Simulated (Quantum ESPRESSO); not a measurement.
## TiP in Quantum ESPRESSO: the effect of target pressure

The system is TiP.

```
Ti P
1.0
     0.00000    2.77530    2.77530
     2.77530    0.00000    2.77530
     2.77530    2.77530    0.00000
Ti P
1 1
Direct
  0.50000 0.50000 0.50000
  0.25000 0.25000 0.25000
```

The cell was built by a generator and needn't be a form met in nature.

Alike in all runs:

| Quantity | Value |
| --- | --- |
| Program | Quantum ESPRESSO 7.5 |
| Task | phonons |
| Functional | PBEsol |
| Potentials or basis | GBRV 1.5 PBEsol |
| Cutoff | 612 eV |
| Density cutoff | 4898 eV |
| k mesh | 8 × 8 × 8 |
| Occupations | cold, width 0.2 eV |
| Spin | no spin polarisation |

Each run relaxes the cell or the atoms first.

```csv
target pressure,relaxed volume (Å³/atom),highest phonon frequency (cm⁻¹)
0 GPa,20.66,379
5 GPa,19.68,407
10 GPa,18.89,431
20 GPa,?,?
40 GPa,15.90,543
```

Q: What does the run with target pressure 20 GPa give?

A: Relaxed volume 17.64 Å³/atom; highest phonon frequency 473 cm⁻¹.

Worked out: In Murnaghan's law V^(-B') rises as a straight line in P. The other rows fit best with B' = 3.3, V0 = 20.65 Å³/atom and B0 = 96 GPa, which gives 17.63 Å³/atom at 20 GPa, against the run's 17.64. A parabola through the other rows of the highest phonon frequency, of slope 4.09 cm⁻¹ per GPa there, gives 476 cm⁻¹, against the run's 473.

Caveats: the cell is more than 3 GPa from zero pressure, which shifts response properties (some runs); the mesh is thin for the phonons of a metal (some runs); the volume moved by over 15 % at a fixed basis, so the end points are rough (some runs).

Timing: 5 timed runs behind this (PBEsol phonon) took 2.9 to 3.4 min of wall time each (median 3.1 min), on one thread of Arm Neoverse V2. The hosts were shared, so the times are rough.
